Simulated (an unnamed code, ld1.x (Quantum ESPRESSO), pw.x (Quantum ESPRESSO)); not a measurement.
## From atom to crystal: ultrasoft potential for W

* Element: tungsten (W)
* Generator: ld1.x (Quantum ESPRESSO) 7.5
* Type: ultrasoft
* Functional: PBEsol
* Relativity: scalar-relativistic
* Frozen core: [Xe] 4f14
* Valence charge: 6
* Reference configuration: 5d4 6s2 6p0
* Partial waves: 6s (bound): rcut 2.85, rcutus 3.05 bohr; 6s channel at 1.55 Ry: rcut 2.85, rcutus 3.05 bohr; 6p (bound, empty): rcut 2.90, rcutus 3.95 bohr; 6p channel at 2.55 Ry: rcut 2.90, rcutus 3.95 bohr; 5d (bound): rcut 2.40, rcutus 2.65 bohr; 5d channel at 0.15 Ry: rcut 2.40, rcutus 2.65 bohr
* Local potential: all-electron potential smoothed inside 2.75 bohr (lloc = -1)
* Core correction: none
* Augmentation charge: PSQ, inside the norm-conserving radii

Atomic tests: cutoffs needed: 15 Ry and 21 Ry (the cutoffs (Ry, on a coarse ladder) from which the occupation-weighted sum of valence levels, in a spherical-Bessel basis at the reference potential, stays within 10 and 1 mRy of its value at 400 Ry); ghost test: no extra level below or beside the all-electron valence levels (s, p, d, f tested) (spherical-Bessel basis up to 400 Ry, 20 bohr box); largest excitation error: -80 meV (all-electron minus pseudo) for 5d4 6s0 6p0, out of 7 test configurations.

Crystal test: fcc W in pw.x 7.5, no spin, 14³ k-points, Fermi–Dirac smearing 0.01 Ry, cutoffs 40/320 Ry. The lattice is a test structure that the element need not adopt, and mesh and smearing are coarse.

pw.x input:

```
&control
  calculation='scf', prefix='x', pseudo_dir='./', outdir='./tmp', tstress=.true., disk_io='none'
/
&system
  ibrav=0, nat=1, ntyp=1, ecutwfc=40, ecutrho=320, nbnd=10,
  occupations='smearing', smearing='fd', degauss=0.01
/
&electrons
  conv_thr=1e-09, mixing_beta=0.4, electron_maxstep=70
/
ATOMIC_SPECIES
W 1.0 W.UPF
CELL_PARAMETERS angstrom
  0.00000000 1.99979164 1.99979164
  1.99979164 0.00000000 1.99979164
  1.99979164 1.99979164 0.00000000
ATOMIC_POSITIONS crystal
W 0.0000 0.0000 0.0000
K_POINTS automatic
14 14 14 0 0 0
```

```bash
pw.x < W.scf.in > W.scf.out
```

How does the run end?

Failed: no self-consistency to 1e-9 Ry within 70 iterations. The largest radius (3.95 bohr) exceeds half the bond length (2.67 bohr), so the spheres overlap, which is one possible source of error among others. The log shows:

```
     number of electrons       =         6.00
     number of Kohn-Sham states=           10
     kinetic-energy cutoff     =      40.0000  Ry
     charge density cutoff     =     320.0000  Ry
     scf convergence threshold =      1.0E-09
     Exchange-correlation= PBESOL
     number of k points=   104  Fermi-Dirac smearing, width (Ry)=  0.0100
     iteration #  1     ecut=    40.00 Ry     beta= 0.40
     total energy              =     -15.61587391 Ry
     estimated scf accuracy    <       0.41223717 Ry
     iteration #  2     ecut=    40.00 Ry     beta= 0.40
     total energy              =     -15.66351712 Ry
     estimated scf accuracy    <       0.00319512 Ry
     iteration #  3     ecut=    40.00 Ry     beta= 0.40
     total energy              =     -15.66404222 Ry
     estimated scf accuracy    <       0.00055375 Ry
     iteration #  4     ecut=    40.00 Ry     beta= 0.40
     total energy              =     -15.66546917 Ry
     estimated scf accuracy    <       0.00183238 Ry
     [... 62 iterations left out ...]
     iteration # 67     ecut=    40.00 Ry     beta= 0.40
     negative rho (up, down):  3.809E-03 0.000E+00
     total energy              =     -15.66759630 Ry
     estimated scf accuracy    <       0.00000279 Ry
     iteration # 68     ecut=    40.00 Ry     beta= 0.40
     negative rho (up, down):  3.793E-03 0.000E+00
     total energy              =     -15.66759701 Ry
     estimated scf accuracy    <       0.00000149 Ry
     iteration # 69     ecut=    40.00 Ry     beta= 0.40
     negative rho (up, down):  3.806E-03 0.000E+00
     total energy              =     -15.66759642 Ry
     estimated scf accuracy    <       0.00000339 Ry
     iteration # 70     ecut=    40.00 Ry     beta= 0.40
     negative rho (up, down):  3.875E-03 0.000E+00
     total energy              =     -15.66759412 Ry
     estimated scf accuracy    <       0.00000175 Ry
     convergence NOT achieved after  70 iterations: stopping
     Message from routine punch:
     Nothing written, as per user request (disk_io='none')
```
